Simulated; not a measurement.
## Structure relaxation of SeO₃

Level of theory: DFT PBE, scalar-relativistic, plane waves, PAW. Cutoff 420 eV, Γ-centred k mesh, Gaussian smearing, no spin polarisation in the final step.

SeO₃ was placed on the anti-Na3As structure type (P6_3/mmc, No. 194), with Se in place of As, O in place of Na, at a guessed volume.

```
CELL_PARAMETERS angstrom
4.80355 0.00000 0.00000
-2.40177 4.15999 0.00000
0.00000 0.00000 8.39191
ATOMIC_POSITIONS crystal
Se 0.33333 0.66667 0.25000
Se 0.66667 0.33333 0.75000
O 0.00000 0.00000 0.25000
O 0.00000 0.00000 0.75000
O 0.33333 0.66667 0.58330
O 0.66667 0.33333 0.08330
O 0.33333 0.66667 0.91670
O 0.66667 0.33333 0.41670
```

Cell and atoms relax at zero pressure; the relaxation can't lower the symmetry of the start. After a coarse first stage the cell is made exact in the group found at 0.06 Å.

Energies over the elements count from the elements' standard structures at the same level (O₂ as a molecule), with no empirical corrections.

Task: What does it relax into?

Result: It keeps P6_3/mmc (No. 194), but not the shape of the type it started on. Conventional cell: a = 3.596 Å, c = 12.006 Å. Se has 2 O at 1.62 Å and 3 O at 2.08 Å; O on Wyckoff site b (2 atoms of the primitive cell) has 3 Se at 2.08 Å and 6 O at 2.63 Å; around O on Wyckoff site f (4 atoms of the primitive cell) lie 1 Se at 1.62 Å.

Space group P6_3/mmc (No. 194). a = 3.596 Å, b = 3.596 Å, c = 12.006 Å, α = 90.00°, β = 90.00°, γ = 120.00°
```csv
atom,site,symmetry,x,y,z
Se,2c,-6m2,0.3333,0.6667,0.2500
O,2b,-6m2,0.0000,0.0000,0.2500
O,4f,3m.,0.3333,0.6667,0.3850
```

Task: What are its volume, energy, density and gap?

Result: The volume per atom is 16.8 Å³ and the density is 3.1 g/cm³. The energy over the elements is 0.178 eV/atom and the gap on the 12×12×4 mesh is 0.26 eV.

The final run used a 12×12×4 mesh on its 8-atom cell and 0.01 eV smearing. No dispersion correction is applied, so the spacing between layers, chains or molecules is poorly fixed, and with it the volume and density. Symmetry constrained the relaxation, so the result can be a saddle point.

Cost: 3 runs of about 6.7 core-minutes in all, on Intel Xeon 6975P-C (Granite Rapids) (shared hosts).